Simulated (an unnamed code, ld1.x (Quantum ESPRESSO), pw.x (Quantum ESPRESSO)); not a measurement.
**H (Z = 1): does the ultrasoft potential hold in the solid?**

ld1.x (Quantum ESPRESSO) 7.5 input, shortened:

```
&input
   title='H', zed=1., rel=1, dft='PBESOL', iswitch=3,
   config='1s1 2p-2'
 /
 &inputp
   pseudotype=3, tm=.true., lloc=-2, rcloc=1.40,
   nlcc=.false.,
   which_augfun='PSQ', rmatch_augfun_nc=.true.
 /
3
1S  1  0   1.00   0.00  1.50  1.60  0.0
1S  1  0   0.00   0.70  1.50  1.60  0.0
2P  2  1  -2.00   0.15  1.25  1.55  0.0
 &test
   configts(1)='1s1'
 /
```

Atomic tests: cutoffs needed: 10 Ry and 15 Ry (the cutoffs (Ry, on a coarse ladder) from which the occupation-weighted sum of valence levels, in a spherical-Bessel basis at the reference potential, stays within 10 and 1 mRy of its value at 400 Ry); ghost test: no extra level below or beside the all-electron valence levels (s, p, d, f tested) (spherical-Bessel basis up to 400 Ry, 20 bohr box); lowest eigenvalue of the overlap operator: 0.95 (s channel).

Crystal test: sc H in pw.x 7.5, no spin, 18³ k-points, Fermi–Dirac smearing 0.01 Ry, cutoffs 40/320 Ry. The reference is all-electron LAPW (unnamed code) with the same functional, mesh and smearing; V0 and B0 come from Birch–Murnaghan fits to the pressures at five volumes. Errors are pseudo minus all-electron; Δ is the rms difference of the E(V) curves that follow from these fits, minima aligned, over ±6 % about the mean V0. Mesh and smearing are coarse, so the numbers serve the comparison and aren't converged zero-temperature values; the lattice is a test structure that the element need not adopt.

| V (Å³/atom) | P all-electron (GPa) | P pseudo (GPa) |
| --- | --- | --- |
| 2.843 | 7.51 | 8.59 |
| 2.918 | 4.24 | 5.25 |
| 2.993 | 1.30 | 2.23 |
| 3.068 | -1.34 | -0.48 |
| 3.143 | -3.73 | -2.93 |

All-electron: a0 = 1.447 Å (V0 = 3.03 Å³/atom), B0 = 107.4 GPa.

Pseudopotential: mean pressure error (GPa): +0.94; a0 (Å): 1.451; a0 error (%): +0.28; B0 error (%): -0.1; Δ (meV/atom): 0.6. The largest radius (1.60 bohr) exceeds half the bond length (1.36 bohr), so the spheres overlap, which is one possible source of error among others.

Problem. At the middle volume, how do free energy and pressure move when the wave cutoff is lowered (ecutrho held at 320 Ry)?

Solution.

| cutoff (Ry) | shift of F (meV/atom) | shift of P (GPa) |
| --- | --- | --- |
| 18 | +3.2 | -0.59 |
| 24 | +0.6 | -0.01 |
| 32 | +0.2 | -0.02 |

The run at the middle volume (220 k-points, 4 iterations) took about 0.8 s on one core of a shared host (Neoverse-V2, 96 threads, 742 GiB, load 38).
